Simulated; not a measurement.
This is a relaxation of cell and atoms with the program on SnSe₂ in the borrowed CrSi2 type (No. 139); the level of theory is r2SCAN+rVV10. It starts from the PBEsol minimum.

```yaml
crystal:
  lattice:
    - [-2.000502713, 2.000502713, 4.8163891623]
    - [2.000502713, -2.000502713, 4.8163891623]
    - [2.000502713, 2.000502713, -4.8163891623]
  atoms:
    - { symbol: Sn, position: [0.0, 0.0, 0.0] }
    - { symbol: Se, position: [0.6255073583, 0.6255073583, 0.0] }
    - { symbol: Se, position: [0.3744926417, 0.3744926417, 0.0] }
kpoints:
  mp_grid: { grid: [8, 8, 8] }
hamiltonian:
  xc: r2scan
  dispersion: rvv10
scf:
  occupations: { method: fermi_dirac, width: 0.03 }
relax:
  f_tol: 0.01
  cell: {}
  max_steps: 120
output:
  write_density: true
  write_potential: true
  elf: true
  volumetric_format: npy
```

The trajectory has 6 recorded frames, each with fractional positions and then forces in eV/Å along x, y and z. The last, and any step after a large change of cell, is solved on a basis re-selected at its cell; pressure is positive in compression.

Step 1: energy 0.0 meV/atom from step 1, largest force component 0.152 eV/Å, pressure +1.17 GPa; a = 5.586 Å, b = 5.586 Å, c = 5.586 Å, α = 138.03°, β = 138.03°, γ = 60.86°
```
Sn 0.0000 0.0000 0.0000     0.000   0.000   0.000
Se 0.6255 0.6255 0.0000     0.000   0.000  -0.152
Se 0.3745 0.3745 0.0000     0.000   0.000   0.152
```

Step 2: energy -3.7 meV/atom from step 1, largest force component 0.054 eV/Å, pressure -0.57 GPa; a = 5.700 Å, b = 5.700 Å, c = 5.700 Å, α = 138.18°, β = 138.18°, γ = 60.63°
```
Sn 0.0000 0.0000 0.0000     0.000   0.000   0.000
Se 0.6218 0.6218 0.0000     0.000   0.000   0.054
Se 0.3782 0.3782 0.0000     0.000   0.000  -0.054
```

Step 3: energy -5.6 meV/atom from step 1, largest force component 0.014 eV/Å, pressure -0.07 GPa; a = 5.704 Å, b = 5.704 Å, c = 5.704 Å, α = 138.50°, β = 138.50°, γ = 60.14°
```
Sn 0.0000 0.0000 0.0000     0.000   0.000   0.000
Se 0.6218 0.6218 0.0000     0.000   0.000  -0.014
Se 0.3782 0.3782 0.0000     0.000   0.000   0.014
```

Step 4: energy -5.7 meV/atom from step 1, largest force component 0.061 eV/Å, pressure +0.14 GPa; a = 5.733 Å, b = 5.733 Å, c = 5.733 Å, α = 138.79°, β = 138.79°, γ = 59.69°
```
Sn 0.0000 0.0000 0.0000     0.000   0.000   0.000
Se 0.6206 0.6206 0.0000     0.000   0.000   0.061
Se 0.3794 0.3794 0.0000     0.000   0.000  -0.061
```

Step 5: energy -5.8 meV/atom from step 1, largest force component 0.004 eV/Å, pressure +0.02 GPa; a = 5.734 Å, b = 5.734 Å, c = 5.734 Å, α = 138.79°, β = 138.79°, γ = 59.69°
```
Sn 0.0000 0.0000 0.0000     0.000   0.000   0.000
Se 0.6208 0.6208 0.0000     0.000   0.000   0.004
Se 0.3792 0.3792 0.0000     0.000   0.000  -0.004
```

Step 6: energy -5.9 meV/atom from step 1, largest force component 0.004 eV/Å, pressure +0.02 GPa; a = 5.734 Å, b = 5.734 Å, c = 5.734 Å, α = 138.79°, β = 138.79°, γ = 59.69°
```
Sn 0.0000 0.0000 0.0000     0.000   0.000   0.000
Se 0.6208 0.6208 0.0000     0.000   0.000   0.004
Se 0.3792 0.3792 0.0000     0.000   0.000  -0.004
```

The walk took 5 steps and changed the volume by +5.1 %. The last SCF, on a fresh basis, lies 5.9 meV an atom below the first. Final cell: the symmetry is I4/mmm (No. 139, tetragonal); a = 4.036 Å, c = 9.947 Å in the conventional setting, 27.00 Å³ an atom. Sn is surrounded by 8 Se at 3.10 Å; Se is surrounded by 1 Se at 2.40 Å and 4 Sn at 3.10 Å.

Command: `dft run input.yaml --threads 2 --pin off --max-ram 29491MiB --backend cpu --events-out ev --progress --plain --runs-dir out`. It took 53 s on 2 threads of AMD EPYC 7R13 Processor (Zen 3), on a shared host, load about 0.8 per core; peak host memory 1.2 GiB.

The cell comes from a prototype generator: it can be a known phase or a hypothetical one. Spin polarisation is off.
